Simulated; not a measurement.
MgH₄Br₂O₂: input and output

input.yaml

```yaml
crystal:
  lattice:
    - [3.78292, 4.366408, 0.0]
    - [3.78292, -4.366408, 0.0]
    - [0.554754, 0.0, -3.676825]
  atoms:
    - { symbol: Mg, position: [0.0, 0.0, 0.0] }
    - { symbol: Br, position: [0.23723, 0.23723, 0.4412] }
    - { symbol: Br, position: [0.76277, 0.76277, 0.5588] }
    - { symbol: O, position: [0.2342, 0.7658, 0.0] }
    - { symbol: O, position: [0.7658, 0.2342, 0.0] }
    - { symbol: H, position: [0.40955, 0.80195, 0.977] }
    - { symbol: H, position: [0.19805, 0.59045, 0.023] }
    - { symbol: H, position: [0.59045, 0.19805, 0.023] }
    - { symbol: H, position: [0.80195, 0.40955, 0.977] }
  symmetry: { tolerance: 0.0003 }
kpoints:
  mp_grid: { grid: [2, 2, 4], shift: [0, 0, 0] }
magnetization:
  spin_polarized: false
scf:
  occupations: { method: fermi_dirac, width: 0.011 }
hamiltonian:
  pseudopotentials: { kind: paw }
  xc: hse06
basis:
  ecutwfc: 420
  fft_grid_basis: typed
output:
  forces: true
  stress: true
  eigenvalues: true
  bader: true
  populations: true
  elf: true
  write_potential: true
  volumetric_format: npy
  dos:
    e_range: [-12, 8]
    de: 0.05
    projected: { site_lists: { Br: [Br], H: [H], Mg: [Mg], O: [O] } }
    method: { smearing: { sigma: 0.1, scheme: gaussian } }
```

Parts of the output:

```
Warning: output.stress: scf.convergence.dr2_threshold = 1e-7 eV (the SCF's general default) is looser than the 9e-10 eV advised for a printed stress (1e-10 eV for each atom of the cell: 9).
Warning: output.stress: scf.exx.energy_threshold = 1e-6 eV is looser than the 9e-8 eV advised for a stress under a hybrid functional (1e-8 eV for each atom of the cell: 9). Every SCF of the exchange loop can meet its threshold on dr2 while the loop round them stops early: no threshold on dr2 bounds what that leaves in the stress. Set scf.exx.energy_threshold to 9e-8 eV or tighter.
Pseudopotentials: kind: paw
Pseudopotential: Mg, paw, valence charge 10, recommended cutoff 420 eV (normal), Mg.paw
Pseudopotential: Br, paw, valence charge 7, recommended cutoff 420 eV (normal), Br.paw
Pseudopotential: O, paw, valence charge 6, recommended cutoff 420 eV (normal), O.paw
Pseudopotential: H, paw, valence charge 1, recommended cutoff 420 eV (normal), H.paw
Functional definition: HSE06
  exchange = pbe_x - a*pbe_x_sr(omega) + a*exact_x_sr(omega)
  correlation = pbe_c
Crystal: 9 atoms, lattice volume = 121.466 Å³
Basis set: ecut = 420 eV, 2355 PW (Γ), exchange–correlation on 80×80×50 points (8 copies of the dense FFT grid, shifted against one another)
Bands: 29, of which v1, the nominal top of the filled ones, is band 20 counted from 1 (19 counted from 0)
Symmetry: 4 space group operations
Space group: C2/m (ITA 12), of the structure as read, at distance tolerance 1.5e-3 Å
k-points: 9 of 16
Initial density: superposition of atomic densities (neutral atoms: chi_scale 0, normalization atom), corrected by the library's trained network
Free energy (F): -8698.0360 eV
Frozen-core exchange: fock
Harris-Foulkes:  -8698.0360 eV  (|F-HF|=1.38e-9)
Internal energy: -8698.0360 eV  (E = F + TS)
E sigma→0 (E₀):  -8698.0360 eV
Fermi energy:    3.5172 eV
--- Per-component energies (eV) ---
  E_band       = -602.1103
  E_kinetic    = 753.0540
  E_local      = -3518.8922  (includes V_loc(G=0)·N_el)
  E_nonlocal   = 336.0257
  E_hartree    = 1258.9638
  E_xc         = -588.1718
  E_vxc        = -383.9171  (∫ρ·V_xc dr)
  E_exx        = -124.6732  (= α·E_x^exact, valence–valence)
  E_paw        = -5137.8856  (= ΣΔE_a)
  E_vpaw       = -56.9637  (= ΣTr[D̂ρ^β])
  E_aug_tail   = 0.0004  (compensation charges beyond the density's cutoff)
  E_ewald      = -1675.6425
  E_core_change = -0.8146  (= ΣΔE_core)
  E_smearing   =  0.0000  (= −TS)
--- Forces (eV/Å), atoms counted from 1 ---
  atom   1  Mg     0.0000     0.0000     0.0000
  atom   2  Br     0.6797     0.0000     0.3695
  atom   3  Br    -0.6797     0.0000    -0.3695
  atom   4  O      0.0000     1.7012     0.0000
  atom   5  O      0.0000    -1.7012     0.0000
  atom   6  H     -1.3068    -0.8276     0.0434
  atom   7  H      1.3068    -0.8276    -0.0434
  atom   8  H      1.3068     0.8276    -0.0434
  atom   9  H     -1.3068     0.8276     0.0434
--- Stress (GPa, compression-positive) ---
        1.1415       0.0000       0.9552
        0.0000      -0.7281       0.0000
        0.9552       0.0000       3.4769
  P = ⅓ Tr σ = 1.2968 GPa (12.968 kbar)
--- Löwdin populations: 9 sites ---
  site symbol       q [e]
     0     Mg      8.4907
     1     Br      7.6383
     2     Br      7.6383
     3      O      6.7582
     4      O      6.7582
     5      H      0.6070
     6      H      0.6070
     7      H      0.6070
     8      H      0.6070
  spilling = 0.0072 (of n_electrons = 40.0000)
```

Absolute energies hang on the potentials; compare differences alone.

Origin: a known structure type with other elements, at an estimated volume, so it need not be a known compound. Caveats: the exchange threshold is loose for a stress; the SCF threshold is loose for a stress; hybrid functional on a coarse k mesh; atoms or cell far from equilibrium.

Time and hardware: the run behind this (9 atoms in its input) needed 1.9 min on 2 threads (processor not recorded). The program was a development build.
